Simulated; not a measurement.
# Is this MnHO2 structure stable?

The cell was found from a structure generator's guess, not taken from experiment.

All numbers below come from an electronic-structure code, DFT PBE, scalar-relativistic, plane waves, PAW. Cutoff 420 eV, Γ-centred 14×14×1 mesh (4-atom cell), Gaussian smearing of 0.01 eV, collinear spin.

This is a two-dimensional sheet: the third axis spans vacuum and isn't periodic.

```
CELL_PARAMETERS angstrom
2.87848 0.00000 0.00000
-1.43924 2.92529 0.00000
0.00000 0.00000 29.90917
ATOMIC_POSITIONS crystal
Mn 0.02038 0.04076 0.32322
H 0.51014 0.02028 0.25553
O 0.62437 0.24874 0.27924
O 0.35716 0.71432 0.34834
```

Energies over the elements count from the elements' standard structures at the same level (H₂, O₂ as molecules), with no fitted energy shifts.

Question: These tests were run: energy against the elements; phonons at Γ. What do they show?

Answer:

```csv
test,result
energy against the elements,−1.241 eV/atom
phonons at Γ,lowest optical mode 183 cm⁻¹
```

It fails none of these tests. Whether a mixture of other phases lies lower isn't tested here. Phonons away from Γ weren't computed.

No Hubbard U is applied to the 3d shell of Mn. With hydrogen, zero-point motion can shift formation energies by some tens of meV/atom. The magnetic state reached may not be the lowest. The run for the phonons used a 14×14×1 k mesh. The cell carries site moments Mn 3.1; O 0.1 μB.

Wall-clock times, where recorded: PBE single point (4 atoms), 48 s; PBE cell relaxation (2 runs, 4 atoms), 7.3 to 15 min each; PBE phonon run, 26 min. They ran on one thread of Arm Neoverse N1. The times give a sense of scale, and aren't a controlled comparison. The hosts were shared with other jobs. The program was a development build.
